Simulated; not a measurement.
**Run, BaNi$_{2}$As$_{2}$**

The input, for the program (plane waves, PAW):

```yaml
crystal:
  lattice:
    - [0.0, 4.002865, 0.0]
    - [4.002865, 0.0, 0.0]
    - [2.001433, 2.001433, -6.578807]
  atoms:
    - { symbol: Ba, position: [0.0, 0.0, 0.0] }
    - { symbol: As, position: [0.3542, 0.3542, 0.2916] }
    - { symbol: As, position: [0.6458, 0.6458, 0.7084] }
    - { symbol: Ni, position: [0.75, 0.25, 0.5] }
    - { symbol: Ni, position: [0.25, 0.75, 0.5] }
  symmetry: { tolerance: 0.0003 }
kpoints:
  mp_grid: { grid: [9, 9, 9], shift: [0, 0, 0] }
  band_path:
    path:
      - [0.0, 0.0, 0.0]
      - [0.5, 0.5, 0.5]
      - [0.5, 0.5, 0.25]
      - [0.0, 0.5, 0.0]
      - [0.0, 0.0, 0.0]
      - [0.0, 0.0, -0.5]
      - [0.0, 0.45372381, -0.2731381]
      - [0.0, 0.54627619, 0.2731381]
      - [0.0, 0.0, 0.0]
      - [0.5, 0.5, 0.5]
      - [0.45372381, 0.54627619, 0.5]
    npoints: 6
magnetization:
  spin_polarized: false
scf:
  occupations: { method: fermi_dirac }
  lower_state_search: "off"
  max_iter: 200
hamiltonian:
  pseudopotentials: { kind: paw }
  xc: r2scan
basis:
  ecutwfc: 500
  fft_grid_basis: typed
output:
  forces: true
  stress: true
  eigenvalues: true
  bader: true
  populations: true
  elf: true
  write_potential: true
  volumetric_format: npy
  dos:
    e_range: [-12, 8]
    de: 0.05
    projected: { site_lists: { As: [As], Ba: [Ba], Ni: [Ni] } }
checkpoint:
  read: saved_state
```

The saved state is an earlier solution for the same cell, perhaps on another mesh. 

Excerpt of what it printed:

```
Pseudopotentials: kind: paw
Pseudopotential: Ba, paw, valence charge 10, recommended cutoff 500 eV (meta_gga), Ba.paw
Pseudopotential: As, paw, valence charge 15, recommended cutoff 500 eV (meta_gga), As.paw
Pseudopotential: Ni, paw, valence charge 18, recommended cutoff 500 eV (meta_gga), Ni.paw
Functional definition: r2SCAN
  exchange = r2scan_x(k0 = k0, k1 = k1, a1 = a1)
  correlation = r2scan_c
Crystal: 5 atoms, lattice volume = 105.412 Å³
Basis set: ecut = 500 eV, 2671 PW (Γ), exchange–correlation on 120×120×216 points (64 copies of the dense FFT grid, shifted against one another)
Bands: 46, of which v1, the nominal top of the filled ones, is band 38 counted from 1 (37 counted from 0)
Symmetry: 16 space group operations
Space group: I4/mmm (ITA 139), of the structure as read, at distance tolerance 1.4e-3 Å
k-points: 75 of 729
Initial density: read from a saved state, or passed on in memory by an earlier SCF of this step, an earlier step, the calling program or the single point that the run made first
Functional: x = r2scan, c = r2scan; τ floored in thin density (d = 2e-4 eV/Å³)
SCF iter   1: F=-27387.7050 eV  Δρ=1.12e-3  dr2=7.18e-4  dr2_τ=1.10e-3
SCF iter   2: F=-27387.7052 eV  Δρ=6.62e-4  dr2=3.98e-4  dr2_τ=3.31e-5
SCF iter   3: F=-27387.7047 eV  Δρ=9.56e-4  dr2=6.98e-4  dr2_τ=3.68e-6
SCF iter   4: F=-27387.7052 eV  Δρ=2.63e-4  dr2=9.04e-5  dr2_τ=2.72e-6
SCF iter   5: F=-27387.7053 eV  Δρ=8.68e-5  dr2=8.06e-6  dr2_τ=4.77e-7
SCF iter   6: F=-27387.7053 eV  Δρ=2.69e-5  dr2=1.14e-6  dr2_τ=4.98e-8
SCF iter   7: F=-27387.7053 eV  Δρ=2.01e-5  dr2=6.51e-7  dr2_τ=1.21e-8
SCF iter   8: F=-27387.7053 eV  Δρ=3.75e-6  dr2=2.75e-8  dr2_τ=6.58e-10
Free energy (F): -27387.7053 eV
Harris-Foulkes:  -27387.7053 eV  (|F-HF|=1.60e-10)
Internal energy: -27387.5625 eV  (E = F + TS)
E sigma→0 (E₀):  -27387.6339 eV
Entropy (-TS):   -0.1428 eV (-28.563 meV/atom)
Fermi energy:    11.5516 eV
--- Per-component energies (eV) ---
  E_band       = -1314.1667
  E_kinetic    = 939.3128
  E_local      = -15597.9510  (includes V_loc(G=0)·N_el)
  E_nonlocal   = 8.1772
  E_hartree    = 7293.6786
  E_xc         = -461.3954
  E_vxc        = -547.2674  (∫ρ·V_xc dr)
  E_paw        = -12246.3222  (= ΣΔE_a)
  E_vpaw       = -736.6976  (= ΣTr[D̂ρ^β])
  E_aug_tail   = 0.0004  (compensation charges beyond the density's cutoff)
  E_vtau       = 32.9016  (kinetic-family band-sum trace: ∫τ·v_τ [+ j·A + Jᵃ·Aᵃ] dr)
  E_ewald      = -7319.6182
  E_core_change = -3.4445  (= ΣΔE_core)
  E_smearing   = -0.1428  (= −TS)
--- Forces (eV/Å), atoms counted from 1 ---
  atom   1  Ba     0.0000     0.0000     0.0000
  atom   2  As     0.0000     0.0000    -1.2553
  atom   3  As     0.0000     0.0000     1.2553
  atom   4  Ni     0.0000     0.0000     0.0000
  atom   5  Ni     0.0000     0.0000     0.0000
--- Stress (GPa, compression-positive) ---
       -4.7714       0.0000       0.0000
        0.0000      -4.7714       0.0000
        0.0000       0.0000      -7.3445
  P = ⅓ Tr σ = -5.6291 GPa (-56.291 kbar)
--- Löwdin populations: 5 sites ---
  site symbol       q [e]
     0     Ba      8.3449
     1     As     15.9254
     2     As     15.9254
     3     Ni     17.4904
     4     Ni     17.4904
  spilling = 0.0108 (of n_electrons = 76.0000)
--- Bader charges: 5 sites ---
  site symbol  charge [e]  shift [e]
     0     Ba      1.3099     0.0000
     1     As     -0.7842     0.0039
     2     As     -0.7842     0.0039
     3     Ni      0.1292     0.0039
     4     Ni      0.1292     0.0039
```

Total energies depend on the potentials used, so only differences within one code and one set of settings carry meaning.

Origin: a known structure type with other elements, at an estimated volume, so it need not be a known compound. Caveats: no spin polarisation, so a magnetic state may lie lower.

Run time: the run behind this (5 atoms in its input) took 65 s (wall time) on one thread (processor not recorded). The program was a development build.
